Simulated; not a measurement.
Theory: DFT PBE, scalar-relativistic, plane waves, PAW. All cells share a 420 eV cutoff and Γ-centred k meshes spaced about 0.3 Å⁻¹ or finer (0.25 for metals, 2π included). No spin polarisation.

All energies are static (0 K, no zero-point motion).

Two forms of KAgBi2As3 were relaxed alike.

A.

```xyz
7
Lattice="4.3010 0.0000 0.0000 -2.1505 3.7248 0.0000 0.0000 0.0000 12.7681" Properties=species:S:1:pos:R:3 pbc="T T T"
K     2.1505    1.2416    6.3841
Ag    0.0000    2.4832    0.0000
Bi    0.0000    0.0000   10.2283
Bi    0.0000    0.0000    2.5398
As    2.1505    1.2416    0.0000
As    0.0000    2.4832    8.7381
As    0.0000    2.4832    4.0300
```

B.

```xyz
7
Lattice="4.4685 0.0000 0.0000 -2.2343 3.8698 0.0000 0.0000 0.0000 13.8208" Properties=species:S:1:pos:R:3 pbc="T T T"
K     0.0000    0.0000    6.2205
Ag    2.2343    1.2899    9.4327
Bi    0.0000    2.5799    2.7548
Bi    0.0000    0.0000   12.2370
As    0.0000    2.5799   13.4692
As    0.0000    0.0000    9.4170
As    2.2343    1.2899    4.0555
```

Question: Which is lower in energy, and by how much?

Answer: A is lower, by 84 meV/atom. A has space group P-6m2 (No. 187), 29.2 Å³/atom and no gap on its mesh; B has space group P3m1 (No. 156), 34.1 Å³/atom and no gap. Counting As atoms around Ag, Bi and K (those within 1.25 times the shortest such distance or 1.15 times the sum of covalent radii, 1.27 where that leaves under three; a plus sign parts nearer from farther groups), A has K 6, Ag 3, Bi 3+3 and B has K 4, Ag 3, Bi 4. The denser one is the lower, and pressure would at first widen the difference. Both come from trial cells of a structure search, whose lowest cell (R3m, 28.9 Å³/atom) lies 18 meV/atom below the lower of the two.

These runs have no spin–orbit coupling, which can matter for Bi. Cells relaxed within their symmetry can be saddle points. Some types were kept out of the candidates beforehand, so the set may lack a known form.

Run times: 3 of the runs behind this (PBE cell relaxation; inputs of 7 atoms) took 3.5 to 12 min of wall time each, on 1 to 4 threads of Arm Neoverse V2. Launch command of the longest: `dft run input.yaml --threads 1 --pin off --max-ram 2560MiB --backend cpu --events-out ev --progress --plain --runs-dir out`. The hosts were shared, so the times are rough. The program was a development build.
